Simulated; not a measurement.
# ThPb₃, single run

Input:

```yaml
crystal:
  lattice:
    - [4.92363587, -0.06148858, -0.06636699]
    - [-0.06148858, 4.79209442, -0.03777656]
    - [-0.06636699, -0.03777656, 4.81414554]
  atoms:
    - { symbol: Pb, position: [0.977714, 0.493192, 0.471716] }
    - { symbol: Pb, position: [0.435349, 0.981443, 0.505719] }
    - { symbol: Pb, position: [0.459281, 0.493826, 0.030688] }
    - { symbol: Th, position: [0.055917, 0.035971, 0.006288] }
kpoints:
  mp_grid: { grid: [4, 4, 4], shift: [0.5, 0.5, 0.5] }
magnetization:
  spin_polarized: false
scf:
  occupations: { method: fermi_dirac }
  max_iter: 100
hamiltonian:
  pseudopotentials: { kind: paw }
  xc: lda+u
basis:
  ecutwfc: 500
output:
  forces: true
  stress: true
  eigenvalues: true
```

The command:

```bash
dft run input.yaml --threads 1 --pin off --max-ram 2560MiB --backend cpu --events-out ev --progress --plain --runs-dir out
```

Origin of the cell: a known structure type with other elements, at an estimated volume, so it need not be a known compound.

Output:

```
Error: YAML parse error: error: line 20 column 7: hamiltonian.xc: unknown variant `lda+u`, expected one of `lda`, `lda-pw`, `pw92`, `pbe`, `pbesol`, `rpbe`, `revpbe`, `blyp`, `pbe0`, `revpbe0`, `b3lyp`, `b3lyp5`, `hse06`, `wpbeh`, `hiss`, `lc_wpbe`, `cam_b3lyp`, `hf`, `r2scan`, `r2scanh`, `r2scan0`, `r2scan50`
  --> <input>:20:7
   |
18 | hamiltonian:
19 |   pseudopotentials: { kind: paw }
20 |   xc: lda+u
   |       ^ hamiltonian.xc: unknown variant `lda+u`, expected one of `lda`, `lda-pw`, `pw92`, `pbe`, `pbesol`, `rpbe`, `revpbe`, `blyp`, `pbe0`, `revpbe0`, `b3lyp`, `b3lyp5`, `hse06`, `wpbeh`, `hiss`, `lc_wpbe`, `cam_b3lyp`, `hf`, `r2scan`, `r2scanh`, `r2scan0`, `r2scan50`
21 | basis:
22 |   ecutwfc: 500
   |
```

Task: What is wrong with this input?

Result: It holds an unknown functional: `hamiltonian.xc` typed as lda+u. The input was rejected before any iteration.

Timing: the run behind this (4 atoms in its input) lasted 0.02 s of wall time on one thread of AMD EPYC 9R14 (Zen 4). The host was shared with other jobs. The program was a development build.
